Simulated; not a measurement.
CsBr: from a first guess to the relaxed rocksalt type

First guess:

```yaml
crystal:
  lattice:
    - [0.00000, 3.21951, 3.21951]
    - [3.21951, 0.00000, 3.21951]
    - [3.21951, 3.21951, 0.00000]
  atoms:
    - { symbol: Cs, position: [0.00000, 0.00000, 0.00000] }
    - { symbol: Br, position: [0.50000, 0.50000, 0.50000] }
```

These are results of DFT, PBE, PAW with the program's default frozen-core files, scalar-relativistic, not measurements.

Cell and atoms relax within the symmetry of the start on a 10×10×10 k mesh with 0.03 eV Fermi–Dirac smearing.

The start is built from a prototype, known or not as a phase of this compound; the cutoff is 420 eV.

No spin–orbit coupling, which matters for the heavy atoms here.

What is the pressure of the first guess?

12.43 GPa.

What does it relax to?

a = 7.384 Å, b = 7.384 Å, c = 7.384 Å, α = 90.00°, β = 90.00°, γ = 90.00° (conventional cell), 50.33 Å³ per atom:
Space group Fm-3m (No. 225). a = 7.384 Å, b = 7.384 Å, c = 7.384 Å, α = 90.00°, β = 90.00°, γ = 90.00°
| atom | site | symmetry | x | y | z |
| --- | --- | --- | --- | --- | --- |
| Cs | 4a | m-3m | 0.0000 | 0.0000 | 0.0000 |
| Br | 4b | m-3m | 0.5000 | 0.0000 | 0.0000 |

How much energy does the relaxation release?

435 meV/atom.

The run behind this (2 atoms in its input) took 27 s on one thread (processor not recorded). Launch command: `dft run input.yaml --threads 1 --pin off --max-ram 2048MiB --backend cpu --events-out ev --progress --plain --runs-dir out`. The program was a development build.
